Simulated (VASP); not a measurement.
# CdTe (F-43m) in VASP: single point with PBE

Aim: the single point of CdTe with PBE.

Everything below comes from runs of VASP 6.6.1. Logs are shortened: lines on timing, memory, paths and dates and some standing lists are left out, and cuts for length are marked.

**What was measured.**

A printed reference work, data compilation reports, for a bulk crystal of CdTe at 0 K: band gap 1.607 eV.

The runs below are set against these values where they give the same quantity.

## Step 1: The cell of the first run

The structure is cubic, space group F-43m (No. 216). Conventional cell: a = 6.618 Å, b = 6.618 Å, c = 6.618 Å, α = 90.00°, β = 90.00°, γ = 90.00°. Cd (site symmetry -43m) has 4 Te at 2.87 Å within 3.8 Å. Te (site symmetry -43m) has 4 Cd at 2.87 Å within 3.8 Å.

## Step 2: Single point, PBE

Contents of INCAR:

```
ALGO     = Normal         # electronic algorithm
EDIFF    = 1E-6           # SCF threshold, eV
ENCUT    = 520            # plane-wave cutoff, eV
GGA      = PE             # functional
ISIF     = 2              # what is computed and relaxed
ISMEAR   = 0              # smearing method
LASPH    = True           # aspherical terms in the spheres
LCHARG   = False          # write CHGCAR
LREAL    = False          # projectors in reciprocal space
LWAVE    = False          # write WAVECAR
NBANDS   = 16             # bands
NELM     = 80             # most SCF steps
PREC     = Accurate       # precision mode
SIGMA    = 0.01           # smearing width, eV
```

Contents of KPOINTS:

```
k-points
0
Gamma
  6 6 6
```

Contents of POSCAR:

```
CdTe
1.0
    0.0000000000      3.3090490153      3.3090490153
    3.3090490153      0.0000000000      3.3090490153
    3.3090490153      3.3090490153      0.0000000000
Cd Te
1 1
Direct
    0.0000000000      0.0000000000      0.0000000000
    0.2500000000      0.2500000000      0.2500000000
```

Potentials or basis: VASP PAW PBE potentials, release 64 (Cd, Te).

Run with:

```
$ cat potpaw_PBE.64/Cd/POTCAR potpaw_PBE.64/Te/POTCAR > POTCAR
$ mpirun -np 1 vasp_std > vasp.out
```

OUTCAR:

```text
EDIFF = 1E-6
   ENCUT = 520
   GGA = PE
   ISIF = 2
   ISMEAR = 0
   LASPH = True
   LREAL = False
   NELM = 80
   PREC = Accurate

 ion  position               nearest neighbor table
   1  0.000  0.000  0.000-   2 2.87   2 2.87   2 2.87   2 2.87
   2  0.250  0.250  0.250-   1 2.87   1 2.87   1 2.87   1 2.87

  LATTYP: Found a face centered cubic cell.
 ALAT       =     6.6180980306

  Lattice vectors:

 A1 = (   0.0000000000,   3.3090490153,   3.3090490153)
 A2 = (   3.3090490153,   0.0000000000,   3.3090490153)
 A3 = (   3.3090490153,   3.3090490153,   0.0000000000)

Analysis of symmetry for initial positions (statically):
=====================================================================
 Subroutine PRICEL returns:
 Original cell was already a primitive cell.

 Routine SETGRP: Setting up the symmetry group for a
 face centered cubic supercell.

 Subroutine GETGRP returns: Found 24 space group operations
 (whereof 24 operations were pure point group operations)
 out of a pool of 48 trial point group operations.

The static configuration has the point symmetry T_d .

Analysis of symmetry for dynamics (positions and initial velocities):
=====================================================================
 Subroutine PRICEL returns:
 Original cell was already a primitive cell.

 Routine SETGRP: Setting up the symmetry group for a
 face centered cubic supercell.

 Subroutine GETGRP returns: Found 24 space group operations
 (whereof 24 operations were pure point group operations)
 out of a pool of 48 trial point group operations.

The dynamic configuration has the point symmetry T_d .

 Subroutine INISYM returns: Found 24 space group operations
 (whereof 24 operations are pure point group operations),
 and found     1 'primitive' translations

----------------------------------------------------------------------------------------

                                     Primitive cell

  volume of cell :      72.4669

  direct lattice vectors                    reciprocal lattice vectors
     0.000000000  3.309049015  3.309049015    -0.151100814  0.151100814  0.151100814
     3.309049015  0.000000000  3.309049015     0.151100814 -0.151100814  0.151100814
     3.309049015  3.309049015  0.000000000     0.151100814  0.151100814 -0.151100814

  length of vectors
     4.679701996  4.679701996  4.679701996     0.261714287  0.261714287  0.261714287

  position of ions in fractional coordinates (direct lattice)
     0.000000000  0.000000000  0.000000000
     0.250000000  0.250000000  0.250000000

  ion indices of the primitive-cell ions
   primitive index   ion index
                 1           1
                 2           2

----------------------------------------------------------------------------------------

 KPOINTS: k-points

Automatic generation of k-mesh.
 Grid dimensions read from file:
 generate k-points for:    6    6    6

 Generating k-lattice:

  Cartesian coordinates                     Fractional coordinates (reciprocal lattice)
    -0.025183469  0.025183469  0.025183469     0.166666667  0.000000000  0.000000000
     0.025183469 -0.025183469  0.025183469     0.000000000  0.166666667  0.000000000
     0.025183469  0.025183469 -0.025183469     0.000000000  0.000000000  0.166666667

  Length of vectors
     0.043619048  0.043619048  0.043619048

  Shift w.r.t. Gamma in fractional coordinates (k-lattice)
     0.000000000  0.000000000  0.000000000

 Subroutine IBZKPT returns following result:
 ===========================================

 Found     16 irreducible k-points:

 Following reciprocal coordinates:
            Coordinates               Weight
  0.000000  0.000000  0.000000      1.000000
  0.166667  0.000000  0.000000      8.000000
  0.333333  0.000000  0.000000      8.000000
  0.500000  0.000000  0.000000      4.000000
  0.166667  0.166667  0.000000      6.000000
  0.333333  0.166667  0.000000     24.000000
[... 8 lines left out ...]
 -0.333333  0.333333  0.166667     24.000000
 -0.333333  0.500000  0.166667     12.000000
   k-points           NKPTS =     16   k-points in BZ     NKDIM =     16   number of bands    NBANDS=     16
   number of dos      NEDOS =    301   number of ions     NIONS =      2
   total plane-waves  NPLWV =  46656
   dimension x,y,z NGX =    36 NGY =   36 NGZ =   36
   dimension x,y,z NGXF=    72 NGYF=   72 NGZF=   72
   ions per type =               1   1
   NGX,Y,Z   is equivalent  to a cutoff of  12.79, 12.79, 12.79 a.u.
   NGXF,Y,Z  is equivalent  to a cutoff of  25.58, 25.58, 25.58 a.u.
 SYSTEM =  unknown system
   PREC   = accura    normal or accurate (medium, high low for compatibility)
   ISTART =      0    job   : 0-new  1-cont  2-samecut
   ICHARG =      2    charge: 1-file 2-atom 10-const
   ISPIN  =      1    spin polarized calculation?
   LNONCOLLINEAR =      F non collinear calculations
   LSORBIT =      F    spin-orbit coupling
   LASPH  =      T    aspherical Exc in radial PAW
   ENCUT  =  520.0 eV  38.22 Ry    6.18 a.u.   8.70  8.70  8.70*2*pi/ulx,y,z
   NELM   =     80;   NELMIN=  2; NELMDL= -5     # of ELM steps
   EDIFF  = 0.1E-05   stopping-criterion for ELM
   LREAL  =      F    real-space projection
   EDIFFG = 0.1E-04   stopping-criterion for IOM
   NSW    =      0    number of steps for IOM
   IBRION =     -1    ionic relax: 0-MD 1-quasi-New 2-CG
   NFREE  =      0    steps in history (QN), initial steepest desc. (CG)
   ISIF   =      2    stress and relaxation
   ISYM   =      2    0-nonsym 1-usesym 2-fastsym
   POTIM  = 0.5000    time-step for ionic-motion
   TEBEG  =    0.0;   TEEND  =   0.0 temperature during run
   PSTRESS=    0.0 pullay stress
   NELECT =      18.0000    total number of electrons
   NUPDOWN=      -1.0000    fix difference up-down
   EMIN   =  10.00;   EMAX   =-10.00  energy-range for DOS
   EFERMI =   0.00;   METHOD = LEGACY
   ISMEAR =     0;   SIGMA  =   0.01  broadening in eV -4-tet -1-fermi 0-gaus
   EFERMI_NEDOS =   21; number of points for ismear=-14 and -15
   IALGO  =     38    algorithm
   IMIX   =      4    mixing-type and parameters
     AMIX     =   0.40;   BMIX     =  1.00
     AMIX_MAG =   1.60;   BMIX_MAG =  1.00
  volume/ion in A,a.u.               =      36.23       244.52
  Fermi-wavevector in a.u.,A,eV,Ry     =   1.029088  1.944694 14.408867  1.059022
  Thomas-Fermi vector in A             =   2.163118
   LORBIT       =      0    0 simple, 1 ext, 2 COOP (PROOUT), +10 PAW based schemes
   GGA     = PE    functional components
   LHFCALC =     F    Hartree Fock is set to
   AEXX    =    0.0000 exact exchange contribution
   IVDW    =     0    specifies the selected vdW correction
   LEPSILON=     F    determine dielectric tensor
   LRPA    =     F    only Hartree local field effects (RPA)
 non-spin polarized calculation
 Gauss-broadening in eV      SIGMA  =   0.01
  energy-cutoff  :      520.00
  volume of cell :       72.47
 maximum number of plane-waves:      1965
   NGX = 17   NGY = 17   NGZ = 17

 number of electron      18.0000006 magnetization

 Free energy of the ion-electron system (eV)
  ---------------------------------------------------
  ext. energy  EPLUGINS =         0.00000000
  ---------------------------------------------------
  free energy    TOTEN  =        -4.80704486 eV

  energy without entropy =       -4.80704486  energy(sigma->0) =       -4.80704486

 E-fermi :   1.9000     XC(G=0):  -8.3078

 val. band max:        1.8006867205   @ k =   0.0000   0.0000   0.0000
 cond. band min:       2.3818001606   @ k =   0.0000   0.0000   0.0000
 fundamental gap:      0.5811134401
 Fermi energy:         1.9000161053

 k-point     1 :       0.0000    0.0000    0.0000
  band No.  band energies     occupation
      1      -9.0328      2.00000
      2      -6.2931      2.00000
      3      -6.2931      2.00000
      4      -6.2931      2.00000
      5      -6.0766      2.00000
      6      -6.0766      2.00000
[... 8 lines left out ...]
     15      11.0457      0.00000
     16      11.0457      0.00000

 k-point     2 :       0.1667    0.0000    0.0000
  band No.  band energies     occupation
      1      -8.9471      2.00000
      2      -6.2776      2.00000
      3      -6.2776      2.00000
      4      -6.2160      2.00000
      5      -6.0774      2.00000
      6      -6.0774      2.00000
[... 8 lines left out ...]
     15      10.2398      0.00000
     16      10.2398      0.00000

 k-point     3 :       0.3333    0.0000    0.0000
  band No.  band energies     occupation
      1      -8.7765      2.00000
      2      -6.2510      2.00000
      3      -6.2510      2.00000
      4      -6.0740      2.00000
      5      -6.0740      2.00000
      6      -5.9727      2.00000
[... 8 lines left out ...]
     15      10.6072      0.00000
     16      10.6072      0.00000

 k-point     4 :       0.5000    0.0000    0.0000
  band No.  band energies     occupation
      1      -8.6931      2.00000
      2      -6.2405      2.00000
      3      -6.2405      2.00000
      4      -6.0690      2.00000
      5      -6.0690      2.00000
      6      -5.7721      2.00000
[... 8 lines left out ...]
     15      11.9533      0.00000
     16      11.9533      0.00000
[... 172 lines left out ...]
 k-point    14 :       0.5000    0.3333    0.1667
  band No.  band energies     occupation
      1      -8.6687      2.00000
      2      -6.2141      2.00000
      3      -6.2068      2.00000
      4      -6.1081      2.00000
      5      -6.0657      2.00000
      6      -5.7933      2.00000
[... 8 lines left out ...]
     15      11.8737      0.00000
     16      12.9369      0.00000

 k-point    15 :      -0.3333    0.3333    0.1667
  band No.  band energies     occupation
      1      -8.6163      2.00000
      2      -6.2072      2.00000
      3      -6.1950      2.00000
      4      -6.0957      2.00000
      5      -6.0731      2.00000
      6      -5.6438      2.00000
[... 8 lines left out ...]
     15      12.0945      0.00000
     16      12.7389      0.00000

 k-point    16 :      -0.3333    0.5000    0.1667
  band No.  band energies     occupation
      1      -8.5906      2.00000
      2      -6.1848      2.00000
      3      -6.1817      2.00000
      4      -6.1146      2.00000
      5      -6.0651      2.00000
      6      -5.6045      2.00000
[... 8 lines left out ...]
     15      12.6094      0.00000
     16      12.9483      0.00000

------------------------ aborting loop because EDIFF is reached ----------------------------------------

  FORCE on cell =-STRESS in cart. coord.  units (eV):
  Direction    XX          YY          ZZ          XY          YZ          ZX
  --------------------------------------------------------------------------------------
  -------------------------------------------------------------------------------------
  Total        0.0584241      0.0584241      0.0584241     -0.0000000      0.0000000      0.0000000
  in kB        1.2917044      1.2917044      1.2917044     -0.0000000      0.0000000      0.0000000
  external PRESSURE =       1.2917044 kB  Pullay stress =       0.0000000 kB

 VOLUME and BASIS-vectors are now :
 -----------------------------------------------------------------------------
  energy-cutoff  :      520.00
  volume of cell :       72.47
      direct lattice vectors                 reciprocal lattice vectors
     0.000000000  3.309049015  3.309049015    -0.151100814  0.151100814  0.151100814
     3.309049015  0.000000000  3.309049015     0.151100814 -0.151100814  0.151100814
     3.309049015  3.309049015  0.000000000     0.151100814  0.151100814 -0.151100814

 POSITION                                       TOTAL-FORCE (eV/Angst)
 -----------------------------------------------------------------------------------
      0.00000      0.00000      0.00000        -0.000000     -0.000000      0.000000
      1.65452      1.65452      1.65452         0.000000      0.000000     -0.000000
 -----------------------------------------------------------------------------------
    total drift:                               -0.000000     -0.000000     -0.000001

  FREE ENERGIE OF THE ION-ELECTRON SYSTEM (eV)
  ---------------------------------------------------
  free  energy   TOTEN  =        -4.8070448562 eV

  energy  without entropy=       -4.8070448562  energy(sigma->0) =       -4.80704486
```

It took 7.7 s on 1 thread of Intel Xeon 6975P-C (Granite Rapids), shared host; peak memory 0.21 GiB.

What came out:

- Free energy: -4.8070 eV
- Pressure: 0.1 GPa
- Band gap on the k mesh: 0.58 eV

Caveat: semilocal functionals underestimate gaps, and a narrow one can read as zero; spin-orbit coupling is left out, which moves the levels of the heavy elements.

## Step 3: How close it comes

Step 2. Measured gap of CdTe: 1.607 eV (0 K; a printed reference work, data compilation). This calculation gives 0.58 eV (-1.03 eV). So large a miss can be the level of theory's own, or it may mean another phase, state or a wrong row. Spin-orbit coupling on Cd, Te is left out. The value is that of PBE, without temperature or zero-point motion. Semilocal functionals fall short of measured gaps as a rule.
